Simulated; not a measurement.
# What DFT gives for ZrZn2

```
Zr Zn
1.0
     0.00000    3.69943    3.69943
     3.69943    0.00000    3.69943
     3.69943    3.69943    0.00000
Zr Zn
2 4
Direct
  0.00000 0.00000 0.00000
  0.25000 0.25000 0.25000
  0.62500 0.62500 0.62500
  0.12500 0.62500 0.62500
  0.62500 0.62500 0.12500
  0.62500 0.12500 0.62500
```

Method: PBE, no spin polarisation; PAW, plane waves to 420 eV, 8×8×8 Γ-centred mesh, fermi-dirac occupations (width 0.1 eV), atoms fixed.

**At the Fermi level.** It is a metal, with about 7.5 states/eV a cell as the mean within 0.25 eV of the Fermi level, mostly Zr d (77 %).
**Stress.** The pressure is -0.1 GPa (compression positive), so with the atoms held at these fractions the cell is close to zero pressure.
**Contacts.** Zn–Zn at 2.62 Å: least valence density 0.25 e/Å³ and ELF 0.28 there. Zr–Zn at 3.07 Å: least valence density 0.17 e/Å³ and ELF 0.25 there. Zr–Zr at 3.20 Å: least valence density 0.17 e/Å³ and ELF 0.25 there. These are pseudo-fields; inside the PAW spheres they differ from the all-electron ones.
**Charges.** Bader charges in e: Zr +1.01, Zn -0.50. In the mean Zr gives up most and Zn takes most.
**Formation energy.** -0.29 eV an atom against the elements' usual phases (free molecules for gases, crystals otherwise, with no correction for O₂ or N₂), so it is bound against them; other compounds may still compete. 

Caveats: many states at the Fermi level without spin polarisation, so a magnetic state may lie lower.

Time and hardware: the run behind this (6 atoms in its input) took 34 s (wall time) on one thread (processor not recorded). The program was a development build.
